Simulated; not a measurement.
# CuO (P4/nmm): a series of runs

Runs on CuO. Level: PBEsol. Tasks: single point, equation of state.

All numbers are computed with an electronic-structure code; they aren't measurements. Logs are shortened: lines on timing, memory, paths and dates and some standing lists are left out, and cuts for length are marked.

## Step 1: Starting point

Symmetry: P4/nmm, No. 129, tetragonal system. Conventional cell: a = 3.175 Å, b = 3.175 Å, c = 4.650 Å, α = 90.00°, β = 90.00°, γ = 90.00°. Cu (site symmetry -4m2) is surrounded by 4 O at 2.02 Å and 4 Cu at 2.25 Å. Around O (site symmetry 4mm) lie 4 Cu at 2.02 Å.

The cell was built by a generator and needn't be a form met in nature.

## Step 2: Single point, PBEsol, 11.02 Å³/atom (volume scaled by 0.94)

File input.yaml:

```yaml
crystal:
  lattice:
    - [3.1106712801, 0.0, 0.0]
    - [0.0, 3.1106712801, 0.0]
    - [0.0, 0.0, 4.5546168319]
  atoms:
    - { symbol: Cu, position: [0.0, 0.0, 0.0] }
    - { symbol: Cu, position: [0.5, 0.5, 0.0] }
    - { symbol: O, position: [0.5, 0.0, 0.267] }
    - { symbol: O, position: [0.0, 0.5, 0.733] }
hamiltonian:
  xc: pbesol
  pseudopotentials: { kind: paw }
kpoints:
  mp_grid: { grid: [8, 8, 6] }
scf:
  occupations: { method: fermi_dirac, width: 0.05 }
output:
  forces: true
  stress: true
  eigenvalues: true
```

Potentials or basis: built-in PAW.

Run with:

```sh
$ dft run input.yaml --threads 2 --pin off --max-ram 5632MiB --backend cpu --events-out ev --progress --plain --runs-dir out
```

Log:

```text
Warning: RAYON_NUM_THREADS=2 ignored (pool sized by the plan → 2); use --threads N
Engine: dft, aarch64-unknown-linux-gnu
Pseudopotentials: kind: paw
Pseudopotential: Cu, paw, valence charge 19, recommended cutoff 420 eV (normal), Cu.paw
Pseudopotential: O, paw, valence charge 6, recommended cutoff 420 eV (normal), O.paw
Functional definition: PBEsol
  exchange = pbesol_x
  correlation = pbesol_c
Crystal: 4 atoms, lattice volume = 44.072 Å³
Basis set: ecut = 420 eV, 879 PW (Γ), exchange–correlation on 48×48×64 points (8 copies of the dense FFT grid, shifted against one another)
Bands: 30, of which v1, the nominal top of the filled ones, is band 25 counted from 1 (24 counted from 0)
Symmetry: 16 space group operations
Space group: P4/nmm (ITA 129), of the structure as read, at distance tolerance 3.5e-5 Å
k-points: 60 of 384
Non-local potential: Cu, projectors of the file, l = 0: 3, l = 1: 2, l = 2: 3, l = 3: 1
Non-local potential: O, projectors of the file, l = 0: 2, l = 1: 2, l = 2: 1
PAW form: soft (Blöchl's): semilocal exchange-correlation on the pseudo side does not see the compensation charge
PAW frozen core: Cu, regenerated for the run's functional, and the local potential with it (the file was generated under x = pbe(κ = 0.804, μ = 0.2195149727645171), c = pbe(β = 0.06672455060314922))
PAW frozen core: O, regenerated for the run's functional, and the local potential with it (the file was generated under x = pbe(κ = 0.804, μ = 0.2195149727645171), c = pbe(β = 0.06672455060314922))
PAW one-centre angular grid: Cu, 590 points (default); XC on 64 Gauss nodes
PAW one-centre angular grid: O, 110 points (default); XC on 64 Gauss nodes
Initial density: superposition of atomic densities (neutral atoms: chi_scale 0, normalization atom), corrected by the library's trained network
Initial wavefunctions: pseudopotential atomic-orbital guess
Functional: x = pbesol(κ = 0.804, μ = 0.12345679012345678), c = pbesol(β = 0.046)
SCF iter   1: F=—  HF=-14292.781017 eV  |F-HF|=—  |Δ(HF+E_count)|=         —  Δρ=2.38e-2  dr2=2.48e-1  ethr=1.77e-3  ⟨swp⟩=6.1  Hψ=7065  notcnv=0
preconditioner: auto → LDOS  [metal: Δε(μ)=0.031 eV  Ē_g=11.343 eV  σ=0.050 eV  W_gap=0.15  n_scr=16 (ndim 8)  ℏωp=32.6 eV  f_vac=0.207  D(μ)=5.76/eV (n_scr^D=90)  β→1.0]
SCF iter   2: F=—  HF=-14292.774069 eV  |F-HF|=—  |Δ(HF+E_count)|=   6.95e-3  Δρ=2.66e-2  dr2=2.02e-1  ethr=4.95e-4  ⟨swp⟩=2.0  Hψ=3340  notcnv=0
SCF iter   3: F=—  HF=-14292.747739 eV  |F-HF|=—  |Δ(HF+E_count)|=   2.63e-2  Δρ=1.35e-2  dr2=8.69e-2  ethr=4.05e-4  ⟨swp⟩=2.0  Hψ=2774  notcnv=0
SCF iter   4: F=—  HF=-14292.748515 eV  |F-HF|=—  |Δ(HF+E_count)|=   7.75e-4  Δρ=1.47e-2  dr2=7.00e-2  ethr=1.74e-4  ⟨swp⟩=2.9  Hψ=2936  notcnv=0
SCF iter   5: F=—  HF=-14292.736000 eV  |F-HF|=—  |Δ(HF+E_count)|=   1.25e-2  Δρ=2.45e-3  dr2=2.22e-3  ethr=1.40e-4  ⟨swp⟩=2.3  Hψ=2751  notcnv=0
SCF iter   6: F=—  HF=-14292.735688 eV  |F-HF|=—  |Δ(HF+E_count)|=   3.12e-4  Δρ=3.43e-4  dr2=4.25e-5  ethr=4.43e-6  ⟨swp⟩=2.2  Hψ=3167  notcnv=0
SCF iter   7: F=—  HF=-14292.735738 eV  |F-HF|=—  |Δ(HF+E_count)|=   4.96e-5  Δρ=9.64e-5  dr2=4.35e-6  ethr=8.51e-8  ⟨swp⟩=2.0  Hψ=2748  notcnv=0
SCF iter   8: F=-14292.735738 eV  HF=-14292.735738 eV  |F-HF|=1.18e-8  |Δ(HF+E_count)|=   3.18e-7  Δρ=7.18e-6  dr2=1.45e-8  ethr=2.00e-10  ⟨swp⟩=4.0  Hψ=8240  notcnv=0
SCF 1 converged in 8 iterations: F = -14292.735738 eV  dr2 = 1.45e-8
SCF converged after 8 iterations
Free energy (F): -14292.735738 eV
Harris-Foulkes:  -14292.735738 eV  (|F-HF|=1.18e-8)
Internal energy: -14292.682299 eV  (E = F + TS)
E sigma→0 (E₀):  -14292.709018 eV
Entropy (-TS):   -0.053438 eV (-13.360 meV/atom)
Fermi energy:    9.661675 eV
--- Per-component energies (eV) ---
  E_band       = -974.145963
  E_kinetic    = 944.344413
  E_local      = -12383.377557  (includes V_loc(G=0)·N_el)
  E_nonlocal   = 886.772968
  E_hartree    = 5479.943566
  E_xc         = -322.555547
  E_vxc        = -416.167752  (∫ρ·V_xc dr)
  E_paw        = -3554.875969  (= ΣΔE_a)
  E_vpaw       = -965.609388  (= ΣTr[D̂ρ^β])
  E_aug_tail   = 0.005411  (compensation charges beyond the density's cutoff)
  E_ewald      = -5343.422564
  E_core_change = 0.482980  (= ΣΔE_core)
  E_smearing   = -0.053438  (= −TS)
  E_closure    = 0.000000  (closes the sum)
  Σ components = -14292.735738   (vs F -14292.735738, Δ=0.00e0)
--- Forces (eV/Å), atoms counted from 1 ---
  atom   1  Cu     0.00000000     0.00000000     0.00000000
  atom   2  Cu     0.00000000     0.00000000    -0.00000000
  atom   3  O      0.00000000     0.00000000    -0.52955658
  atom   4  O      0.00000000     0.00000000     0.52955658
  max |Σ_I F_I| component: 1.11e-16 eV/Å
--- Stress (GPa, compression-positive) ---
       36.381461       0.000000       0.000000
        0.000000      36.381461       0.000000
        0.000000       0.000000      -6.861761
  P = ⅓ Tr σ = 21.9671 GPa (219.671 kbar)
--- Band table (eV; the first three rows and the last of 60) ---
  k-point 0: bands = ["-102.7146", "-102.6419", "-60.3699", "-60.3699", "-60.2320", "-60.1709", "-60.1029", "-60.1029", "-9.2935", "-8.3393", "2.7771", "3.7567", "4.2830", "4.2830", "4.7225", "5.7019", "5.7019", "7.6790", "7.6849", "8.3181", "8.4932", "8.4932", "9.1734", "9.2652", "10.1328", "10.1328", "10.7564", "16.1372", "20.9253", "20.9254"]
  k-point 1: bands = ["-102.7146", "-102.6419", "-60.3699", "-60.3699", "-60.2320", "-60.1709", "-60.1029", "-60.1029", "-9.2443", "-8.3941", "2.8181", "3.6675", "4.2505", "4.2505", "4.7226", "5.7481", "5.7481", "7.6918", "7.6945", "8.3181", "8.5199", "8.5199", "9.0591", "9.1735", "10.0868", "10.0868", "11.2134", "15.9867", "20.9236", "20.9236"]
  k-point 2: bands = ["-102.7146", "-102.6418", "-60.3699", "-60.3699", "-60.2319", "-60.1709", "-60.1029", "-60.1029", "-9.1195", "-8.5303", "2.9491", "3.4409", "4.1908", "4.1908", "4.7229", "5.8343", "5.8343", "7.7038", "7.7057", "8.3181", "8.5804", "8.5804", "8.8489", "9.1735", "9.9881", "9.9881", "12.0258", "15.5919", "20.9204", "20.9204"]
  k-point 59: bands = ["-102.6777", "-102.6777", "-60.4064", "-60.4064", "-60.2004", "-60.2004", "-60.0773", "-60.0773", "-8.2811", "-8.2811", "3.4033", "3.4033", "5.1058", "5.1058", "5.6650", "5.6650", "6.0979", "6.0979", "6.5509", "6.5509", "7.7081", "7.7081", "7.8894", "7.8894", "9.3811", "9.3811", "16.3227", "16.3227", "19.4517", "19.4517"]
```

Run time: 2.1 s. Hardware: 2 threads of Arm Neoverse V2, shared host; peak memory 0.34 GiB.

Results:

```yaml
Free_energy: -14292.7357 eV
Pressure: 22.0 GPa
Largest_force: 0.530 eV/Å
Band_gap_on_the_k_mesh: none (metal or under the smearing width)
```

Caveat: the pressure holds a Pulay correction of +0.7 GPa for the finite cutoff; the run has no spin polarisation; semilocal functionals often make such compounds metallic where correlation or magnetic order opens a gap, which also shifts bond lengths; the PAW data sets come from PBE, with cores solved anew for the run's functional, which leaves a small shift of forces and pressure.

## Step 3: Single point, PBEsol, 11.25 Å³/atom (volume scaled by 0.96)

Changes to input.yaml since step 2:

```diff
@@ -2,5 +2,5 @@
   lattice:
-    - [3.1106712801, 0.0, 0.0]
-    - [0.0, 3.1106712801, 0.0]
-    - [0.0, 0.0, 4.5546168319]
+    - [3.1325781376, 0.0, 0.0]
+    - [0.0, 3.1325781376, 0.0]
+    - [0.0, 0.0, 4.5866926551]
   atoms:
```

Potentials or basis: built-in PAW.

Run with:

```sh
$ dft run input.yaml --threads 2 --pin off --max-ram 5632MiB --backend cpu --events-out ev --progress --plain --runs-dir out
```

Run time: 2.1 s. Hardware: 2 threads of Arm Neoverse V2, shared host; peak memory 0.34 GiB.

It converged, with:

| Quantity | Value |
| --- | --- |
| Free energy | -14292.8509 eV |
| Pressure | 17.5 GPa |
| Largest force | 0.817 eV/Å |
| Band gap on the k mesh | none (metal or under the smearing width) |

Caveat: the pressure holds a Pulay correction of +0.7 GPa for the finite cutoff; the run has no spin polarisation; semilocal functionals often make such compounds metallic where correlation or magnetic order opens a gap, which also shifts bond lengths; the PAW data sets come from PBE, with cores solved anew for the run's functional, which leaves a small shift of forces and pressure.

## Step 4: Single point, PBEsol, 11.49 Å³/atom (volume scaled by 0.98)

Changes to input.yaml since step 3:

```diff
@@ -2,5 +2,5 @@
   lattice:
-    - [3.1325781376, 0.0, 0.0]
-    - [0.0, 3.1325781376, 0.0]
-    - [0.0, 0.0, 4.5866926551]
+    - [3.1541828075, 0.0, 0.0]
+    - [0.0, 3.1541828075, 0.0]
+    - [0.0, 0.0, 4.6183260179]
   atoms:
```

Run with:

```sh
$ dft run input.yaml --threads 2 --pin off --max-ram 5632MiB --backend cpu --events-out ev --progress --plain --runs-dir out
```

Wall time 2.1 s (2 threads of Arm Neoverse V2, shared host); peak memory 0.34 GiB.

It converged, with:

* Free energy: -14292.9414 eV
* Pressure: 13.5 GPa
* Largest force: 1.080 eV/Å
* Band gap on the k mesh: none (metal or under the smearing width)

Caveat: the pressure holds a Pulay correction of +0.7 GPa for the finite cutoff; the run has no spin polarisation; semilocal functionals often make such compounds metallic where correlation or magnetic order opens a gap, which also shifts bond lengths; the PAW data sets come from PBE, with cores solved anew for the run's functional, which leaves a small shift of forces and pressure; forces of over 1 eV/Å show positions far from the minimum, so gaps and moduli don't describe the material at rest.

## Step 5: Single point, PBEsol, 11.72 Å³/atom

Changes to input.yaml since step 4:

```diff
@@ -2,5 +2,5 @@
   lattice:
-    - [3.1541828075, 0.0, 0.0]
-    - [0.0, 3.1541828075, 0.0]
-    - [0.0, 0.0, 4.6183260179]
+    - [3.1754955, 0.0, 0.0]
+    - [0.0, 3.1754955, 0.0]
+    - [0.0, 0.0, 4.64953187]
   atoms:
```

Run with:

```sh
$ dft run input.yaml --threads 2 --pin off --max-ram 5632MiB --backend cpu --events-out ev --progress --plain --runs-dir out
```

Run time: 2.2 s. Hardware: 2 threads of Arm Neoverse V2, shared host; peak memory 0.34 GiB.

The run converged. Its results:

```
Free energy            : -14293.0095 eV
Pressure               : 9.9 GPa
Largest force          : 1.322 eV/Å
Band gap on the k mesh : none (metal or under the smearing width)
```

Caveat: the pressure holds a Pulay correction of +0.7 GPa for the finite cutoff; the run has no spin polarisation; semilocal functionals often make such compounds metallic where correlation or magnetic order opens a gap, which also shifts bond lengths; the PAW data sets come from PBE, with cores solved anew for the run's functional, which leaves a small shift of forces and pressure; forces of over 1 eV/Å show positions far from the minimum, so gaps and moduli don't describe the material at rest.

## Step 6: Single point, PBEsol, 11.96 Å³/atom (volume scaled by 1.02)

Changes to input.yaml since step 5:

```diff
@@ -2,5 +2,5 @@
   lattice:
-    - [3.1754955, 0.0, 0.0]
-    - [0.0, 3.1754955, 0.0]
-    - [0.0, 0.0, 4.64953187]
+    - [3.1965258844, 0.0, 0.0]
+    - [0.0, 3.1965258844, 0.0]
+    - [0.0, 0.0, 4.6803243692]
   atoms:
```

Potentials or basis: built-in PAW.

Run with:

```sh
$ dft run input.yaml --threads 2 --pin off --max-ram 5632MiB --backend cpu --events-out ev --progress --plain --runs-dir out
```

It took 2.2 s on 2 threads of Arm Neoverse V2, shared host; peak memory 0.35 GiB.

Results (log left out):

| Quantity | Value |
| --- | --- |
| Free energy | -14293.0580 eV |
| Pressure | 6.7 GPa |
| Largest force | 1.543 eV/Å |
| Band gap on the k mesh | none (metal or under the smearing width) |

Caveat: the pressure holds a Pulay correction of +0.7 GPa for the finite cutoff; the run has no spin polarisation; semilocal functionals often make such compounds metallic where correlation or magnetic order opens a gap, which also shifts bond lengths; the PAW data sets come from PBE, with cores solved anew for the run's functional, which leaves a small shift of forces and pressure; forces of over 1 eV/Å show positions far from the minimum, so gaps and moduli don't describe the material at rest.

## Step 7: Single point, PBEsol, 12.19 Å³/atom (volume scaled by 1.04)

Changes to input.yaml since step 6:

```diff
@@ -2,5 +2,5 @@
   lattice:
-    - [3.1965258844, 0.0, 0.0]
-    - [0.0, 3.1965258844, 0.0]
-    - [0.0, 0.0, 4.6803243692]
+    - [3.2172831276, 0.0, 0.0]
+    - [0.0, 3.2172831276, 0.0]
+    - [0.0, 0.0, 4.7107169375]
   atoms:
```

Run with:

```sh
$ dft run input.yaml --threads 2 --pin off --max-ram 5632MiB --backend cpu --events-out ev --progress --plain --runs-dir out
```

Run time: 2.3 s. Hardware: 2 threads of Arm Neoverse V2, shared host; peak memory 0.35 GiB.

The run converged. Its results:

- Free energy: -14293.0881 eV
- Pressure: 3.8 GPa
- Largest force: 1.745 eV/Å
- Band gap on the k mesh: none (metal or under the smearing width)

Caveat: the pressure holds a Pulay correction of +0.7 GPa for the finite cutoff; the run has no spin polarisation; semilocal functionals often make such compounds metallic where correlation or magnetic order opens a gap, which also shifts bond lengths; the PAW data sets come from PBE, with cores solved anew for the run's functional, which leaves a small shift of forces and pressure; forces of over 1 eV/Å show positions far from the minimum, so gaps and moduli don't describe the material at rest.

## Step 8: Single point, PBEsol, 12.42 Å³/atom (volume scaled by 1.06)

Changes to input.yaml since step 7:

```diff
@@ -2,5 +2,5 @@
   lattice:
-    - [3.2172831276, 0.0, 0.0]
-    - [0.0, 3.2172831276, 0.0]
-    - [0.0, 0.0, 4.7107169375]
+    - [3.2377759293, 0.0, 0.0]
+    - [0.0, 3.2377759293, 0.0]
+    - [0.0, 0.0, 4.7407223129]
   atoms:
```

Run with:

```sh
$ dft run input.yaml --threads 2 --pin off --max-ram 5632MiB --backend cpu --events-out ev --progress --plain --runs-dir out
```

Run time: 2.2 s. Hardware: 2 threads of Arm Neoverse V2, shared host; peak memory 0.35 GiB.

The run converged. Its results:

```yaml
Free_energy: -14293.1026 eV
Pressure: 1.2 GPa
Largest_force: 1.931 eV/Å
Band_gap_on_the_k_mesh: none (metal or under the smearing width)
```

Caveat: the pressure holds a Pulay correction of +0.6 GPa for the finite cutoff; the run has no spin polarisation; semilocal functionals often make such compounds metallic where correlation or magnetic order opens a gap, which also shifts bond lengths; the PAW data sets come from PBE, with cores solved anew for the run's functional, which leaves a small shift of forces and pressure; forces of over 1 eV/Å show positions far from the minimum, so gaps and moduli don't describe the material at rest.

## Step 9: Equation of state, PBEsol

Potentials or basis: built-in PAW.

No new run: the results of the series are fitted here.

What came out:

| Item | Value |
| --- | --- |
| Equilibrium volume | 12.54 Å³/atom (rough: see the caveat) |
| Bulk modulus at fixed shape and positions | 125 GPa (rough) |

Energy against volume, from the lowest point:
```csv
volume (Å³/atom),energy (meV/atom)
11.018,91.71
11.252,62.91
11.487,40.30
11.721,23.28
11.956,11.15
12.190,3.62
12.424,0.00
```

Caveat: the minimum lies near or beyond the end of the volumes run; the cell was scaled at fixed shape and fractional positions, which overstates the stiffness of a crystal with free parameters, most of all of layers and chains; the run has no spin polarisation.
